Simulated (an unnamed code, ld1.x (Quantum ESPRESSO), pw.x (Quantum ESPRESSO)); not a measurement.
From atom to crystal: TM potential for W

* Element: W (Z = 74)
* Generator: ld1.x (Quantum ESPRESSO) 7.5
* Type: norm-conserving Troullier–Martins (Kleinman–Bylander form)
* Functional: PBEsol
* Relativity: scalar-relativistic
* Frozen core: [Xe] 4f14
* Valence charge: 6
* Reference configuration: 5d5 6s1 6p0
* Partial waves: 6p (bound, empty): rc 3.75 bohr; 5d (bound): rc 2.20 bohr; 6s (bound): rc 2.90 bohr
* Local potential: the s channel
* Core correction: none

Crystal test: bcc W in pw.x 7.5, no spin, 15³ k-points, Fermi–Dirac smearing 0.01 Ry, cutoffs 45/180 Ry. The reference is all-electron LAPW (unnamed code) with the same functional, mesh and smearing; V0 and B0 come from Birch–Murnaghan fits to the pressures at five volumes. Errors are pseudo minus all-electron; Δ is the rms difference of the E(V) curves that follow from these fits, minima aligned, over ±6 % about the mean V0. Mesh and smearing are coarse, so the numbers serve the comparison and aren't converged zero-temperature values; the lattice is a test structure that the element need not adopt.

| V (Å³/atom) | P all-electron (GPa) | P pseudo (GPa) |
| --- | --- | --- |
| 14.903 | 18.56 | 29.68 |
| 15.295 | 8.81 | 19.33 |
| 15.687 | 0.22 | 10.19 |
| 16.079 | -7.35 | 2.10 |
| 16.471 | -14.00 | -5.04 |

All-electron: a0 = 3.155 Å (V0 = 15.70 Å³/atom), B0 = 321.1 GPa.

Pseudopotential: mean pressure error (GPa): +10.01; a0 (Å): 3.187; a0 error (%): +1.03; B0 error (%): -5.7; Δ (meV/atom): 33.5. The largest radius (3.75 bohr) exceeds half the bond length (2.58 bohr), so the spheres overlap, which is one possible source of error among others. This is a poor potential for the solid.

Task: At the middle volume, how do free energy and pressure move when the wave cutoff is lowered (ecutrho kept at four times it)?

Result:

```csv
cutoff (Ry),shift of F (meV/atom),shift of P (GPa)
20,+1466.9,-56.76
27,+142.6,-9.79
36,+1.6,-0.11
```

Input at the middle volume:

```
&control
  calculation='scf', prefix='x', pseudo_dir='./', outdir='./tmp', tstress=.true., disk_io='none'
/
&system
  ibrav=0, nat=1, ntyp=1, ecutwfc=45, ecutrho=180, nbnd=10,
  occupations='smearing', smearing='fd', degauss=0.01
/
&electrons
  conv_thr=1e-09, mixing_beta=0.4, electron_maxstep=70
/
ATOMIC_SPECIES
W 1.0 W.UPF
CELL_PARAMETERS angstrom
  -1.57698163 1.57698163 1.57698163
  1.57698163 -1.57698163 1.57698163
  1.57698163 1.57698163 -1.57698163
ATOMIC_POSITIONS crystal
W 0.0000 0.0000 0.0000
K_POINTS automatic
15 15 15 0 0 0
```

```bash
pw.x < W.scf.in > W.scf.out
```

Lines of the output:

```
Message from routine setup:
     using ibrav=0 with symmetry is DISCOURAGED, use correct ibrav instead
     lattice parameter (alat)  =       5.1616  a.u.
     unit-cell volume          =     105.8611 (a.u.)^3
     number of electrons       =         6.00
     number of Kohn-Sham states=           10
     kinetic-energy cutoff     =      45.0000  Ry
     charge density cutoff     =     180.0000  Ry
     scf convergence threshold =      1.0E-09
     Exchange-correlation= PBESOL
     number of k points=   120  Fermi-Dirac smearing, width (Ry)=  0.0100
     iteration #  1     ecut=    45.00 Ry     beta= 0.40
     total energy              =     -15.52368933 Ry
     estimated scf accuracy    <       0.10160605 Ry
     iteration #  2     ecut=    45.00 Ry     beta= 0.40
     total energy              =     -15.51696790 Ry
     estimated scf accuracy    <       0.02145382 Ry
     iteration #  3     ecut=    45.00 Ry     beta= 0.40
     total energy              =     -15.51993047 Ry
     estimated scf accuracy    <       0.00025130 Ry
     iteration #  4     ecut=    45.00 Ry     beta= 0.40
     total energy              =     -15.51991284 Ry
     estimated scf accuracy    <       0.00015719 Ry
     iteration #  5     ecut=    45.00 Ry     beta= 0.40
     total energy              =     -15.51993597 Ry
     estimated scf accuracy    <       0.00000192 Ry
     iteration #  6     ecut=    45.00 Ry     beta= 0.40
     total energy              =     -15.51993645 Ry
     estimated scf accuracy    <       0.00000022 Ry
     iteration #  7     ecut=    45.00 Ry     beta= 0.40
     total energy              =     -15.51993646 Ry
     estimated scf accuracy    <       0.00000001 Ry
     iteration #  8     ecut=    45.00 Ry     beta= 0.40
     the Fermi energy is    15.6571 ev
!    total energy              =     -15.51993646 Ry
     estimated scf accuracy    <          7.2E-10 Ry
     smearing contrib. (-TS)   =      -0.00221565 Ry
     The total energy is F=E-TS. E is the sum of the following terms:
     one-electron contribution =      10.39220334 Ry
     hartree contribution      =       0.15328667 Ry
     xc contribution           =      -4.08173127 Ry
     ewald contribution        =     -21.98147954 Ry
     convergence has been achieved in   8 iterations
          total   stress  (Ry/bohr**3)                   (kbar)     P=      101.88
     Message from routine punch:
     Nothing written, as per user request (disk_io='none')
```

The 8 pw.x runs together took about 32 s on one core of a shared server CPU.
